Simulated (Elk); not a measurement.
**A metal with nuclear charge 23.74 (V–Cr)**

The nuclei carry fractional charges, and the cell as many electrons: an alchemical model of alloying.

Elk 11.2.3 (with local patches), all-electron APW+lo, PBE, scalar-relativistic bands, R·Kmax = 7.5, lmax = 8, energies extrapolated to zero smearing, Fermi–Dirac smearing of 0.054 eV, spheres of 2.21 bohr, meshes bcc 19×19×19, fcc 18×18×18, hcp 17×17×9; all structures at 11.48 Å³/atom, hcp at c/a = 1.62. For eight real non-magnetic metals such differences agreed with a second LAPW code within 2 meV/atom on the same meshes, but the meshes themselves leave up to 10 meV/atom. N(EF) comes from the interpolated density of states. The volume was set, not relaxed. Ferromagnetic starts of bcc and fcc and hcp fell back to the non-magnetic state.

Antiferromagnetic order, which Cr and Mn prefer near zero pressure, wasn't tried.

Task: Which structure is lowest at this volume?

Result: bcc, 492 meV/atom below fcc:

```tsv
structure	E − E(bcc, no spin) (meV/atom)	N(EF), interpolated DOS (states/eV/atom)
bcc	0.0	0.51
fcc	491.8	1.72
hcp	549.2	1.96
```

Cost: 3 timed runs behind this took 29 to 69 s of wall time each, on one thread of Arm Neoverse N1. Launch command: `OMP_NUM_THREADS=1 elk`. The hosts were shared with other jobs.
